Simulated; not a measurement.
The elements of this relaxed trial crystal are hidden behind letters.

```
lattice vectors (Å)
   4.9581    0.0000    0.0000
  -2.4790    4.2938    0.0000
   0.0000    0.0000    3.9777
fractional positions
X 0.3333 0.6667 0.5000
X 0.6667 0.3333 0.0000
Z 0.8208 0.1792 0.5000
Z 0.8208 0.6417 0.5000
Z 0.3583 0.1792 0.5000
```

Computed with DFT PBE, scalar-relativistic, plane waves, PAW, and for the lanthanide a 4f-in-core norm-conserving potential. Cutoff 660 eV, Γ-centred 12×12×10 mesh (5-atom cell), Gaussian smearing of 0.10 eV, no spin polarisation.

| Item | Value |
| --- | --- |
| Space group | P-6m2 (No. 187) |
| Conventional cell | a = 4.958 Å, c = 3.978 Å |
| Volume per atom | 16.94 Å³ |
| Density | 5.72 g/cm³ |
| Formation energy | −0.23 eV/atom |
| Gap on the 12×12×10 mesh of the 5-atom cell | 0 eV (a metal) |

Energies are uncorrected and count from the elements' standard states at the same level.

Task: X is a lanthanide and Z is an s-block element of period 1. Which elements are they?

Result: X = Nd, Z = H, so the formula is Nd2H3. Density times volume gives a mean mass of 5.72 × 16.94/1.6605 = 58.4 u per atom, and this set has 58.3 u. Among the elements that the hints allow, noble gases aside, only these give it. Nd on its first site is surrounded by 6 H at 2.48 Å; Nd on its second site is surrounded by 6 H at 2.39 Å; H has 2 H at 2.29 Å, 4 Nd at 2.39–2.48 Å and 2 H at 2.67 Å.

A later test with randomly moved atoms came back to the same energy, though modes that don't fit the test's cell weren't probed. Another cell of Nd2H3 relaxed alike, in P-4m2, lies 185 meV/atom lower, so this cell isn't the stable form at this level.

The lanthanide is trivalent by construction, without f bands, f moments or other valences. The reference runs of the other elements, and any phases without the lanthanide, used 420 eV, which shifts energies against them by under 10 meV/atom. The lanthanide's reference is the lowest of its hcp, dhcp and fcc cells.

Wall time of the runs with 5 atoms in the input, where recorded: PBE single point, 6.5 s; PBE cell relaxation (3 runs), 80 s to 2.7 min each. They ran on one thread of Arm Neoverse V1. Launch command: `dft run input.yaml --threads 1 --pin off --max-ram 2560MiB --backend cpu --events-out ev --progress --plain --runs-dir out`. The times give a sense of scale, and aren't a controlled comparison. The hosts were shared, and the program was a development build.
